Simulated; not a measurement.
# Na3Sb: a single-point run

Wanted: a converged single-point run for Na3Sb, and a check of what comes out. The structure is shown as the input types it. The cell is built on a prototype (BiF3 type) and needn't be the phase found in nature.

Method: density functional or hybrid calculation with the settings of its input, plane waves (as first typed).

3 further runs of the same task are left out: 1 for a known fault of the program, 2 that didn't finish.

## (1) Starting point

It takes space group Fm-3m (No. 225, cubic). Conventional cell: a = 7.462 Å, b = 7.462 Å, c = 7.462 Å, α = 90.00°, β = 90.00°, γ = 90.00°. Na (site symmetry -43m) is surrounded by 4 Na at 3.23 Å and 4 Sb at 3.23 Å. Na (site symmetry m-3m) is surrounded by 8 Na at 3.23 Å. Sb (site symmetry m-3m) has 8 Na at 3.23 Å as nearest neighbours.

Coordinates:

```
Na Sb
1.0
     0.00000    3.73085    3.73085
     3.73085    0.00000    3.73085
     3.73085    3.73085    0.00000
Na Sb
3 1
Direct
  0.25000 0.25000 0.25000
  0.75000 0.75000 0.75000
  0.50000 0.50000 0.50000
  0.00000 0.00000 0.00000
```

## (2) The run

Input file input.yaml:

```yaml
crystal:
  lattice:
    - [0.0, 3.7308466642, 3.7308466642]
    - [3.7308466642, 0.0, 3.7308466642]
    - [3.7308466642, 3.7308466642, 0.0]
  atoms:
    - { symbol: Na, position: [0.25, 0.25, 0.25] }
    - { symbol: Na, position: [0.75, 0.75, 0.75] }
    - { symbol: Na, position: [0.5, 0.5, 0.5] }
    - { symbol: Sb, position: [0.0, 0.0, 0.0] }
kpoints:
  mp_grid: { grid: [2, 4, 6] }
hamiltonian:
  xc: pbe
scf:
  occupations: { method: fixed }
  n_extra_bands: 5
output:
  forces: true
  stress: true
  eigenvalues: true
```

Started as:

```console
> dft run input.yaml --threads 4 --pin off --max-ram 3686MiB --backend cpu --events-out ev --progress --plain --runs-dir out
```

**Question.** How will this run end, and is anything wrong with its input?

The program finished normally, with warnings (symmetry narrowed by mesh). Its log warns: «crystal.symmetry: narrowed to the stabiliser of the k-point mesh — unitary ops 48 → 4; excluded 44 operations that carry a point of the 2×4×6 mesh (shift [0, 0 ...»

The suspect setting: kpoints.mp_grid.grid is [2, 4, 6]. The mesh has lower symmetry than the crystal, so equivalent directions are sampled differently.

The test: set kpoints.mp_grid.grid to [4, 4, 4].

Of two timed runs behind this (inputs of 4 atoms), the shorter took 0.49 s of wall time and the longer 0.91 s, on 4 threads of Arm Neoverse V1. Of these: PBE single point, 0.49 s. The hosts were shared, and the program was a development build.
